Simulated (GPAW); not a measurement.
The system is CuO.

```xyz
2
Lattice="2.5526 0.0000 0.0000 0.0000 2.5526 0.0000 0.0000 0.0000 2.5526" Properties=species:S:1:pos:R:3 pbc="T T T"
Cu    0.0000    0.0000    0.0000
O     1.2763    1.2763    1.2763
```

Measurements of this composition are mostly on another form, of space group No. 15.

| Property | Result |
| --- | --- |
| Program | GPAW 26.7.0 |
| Task | relaxation of cell and atoms |
| Functional | BLYP |
| Potentials or basis | PAW data sets generated in the run's folder for this functional |
| Cutoff | 800 eV |
| Basis | pw |
| k mesh | 10 × 10 × 10 |
| Occupations | fermi-dirac, width 0.05 eV |
| Spin | no spin polarisation |

At the start: pressure 31.4 GPa; volume 8.32 Å³/atom.

Task: Where does the relaxation end?

Result: Over 5 steps the energy falls by 116.5 meV/atom and the volume is 9.61 Å³/atom (+15.6 %); space group Pm-3m (No. 221, to 0.05 Å).

The path:
| step | energy change (eV) | largest force (eV/Å) | pressure (GPa) | volume (Å³) |
| --- | --- | --- | --- | --- |
| 1 | 0.0000 | 0.0000 | 31.36 | 16.63 |
| 2 | -0.1006 | 0.0000 | 21.91 | 17.22 |
| 3 | -0.2281 | 0.0000 | 3.00 | 18.87 |
| 4 | -0.2327 | 0.0000 | 0.41 | 19.17 |
| 5 | -0.2329 | 0.0000 | 0.01 | 19.22 |

Final structure:
```yaml
crystal:
  lattice:
    - [2.67880, 0.00000, 0.00000]
    - [0.00000, 2.67880, 0.00000]
    - [0.00000, 0.00000, 2.67880]
  atoms:
    - { symbol: Cu, position: [0.00000, 0.00000, 0.00000] }
    - { symbol: O, position: [0.50000, 0.50000, 0.50000] }
```

Caveat: with this Cu data set, volumes or pressures lay over 1.5 % or 2 GPa off other programs in two to four cells of ten; the real-space grid changes only in steps as the cell moves; the volume moved by over 15 % at a fixed basis, so the end points are rough; an odd number of electrons without spin polarisation forces a metal; a magnetic or distorted state may lie lower; the run has no spin polarisation.

Run time: the BLYP cell relaxation behind this (2 atoms in its input) took 88 s (wall time) on one thread of Arm Neoverse V1. The host was shared, so the time is rough.
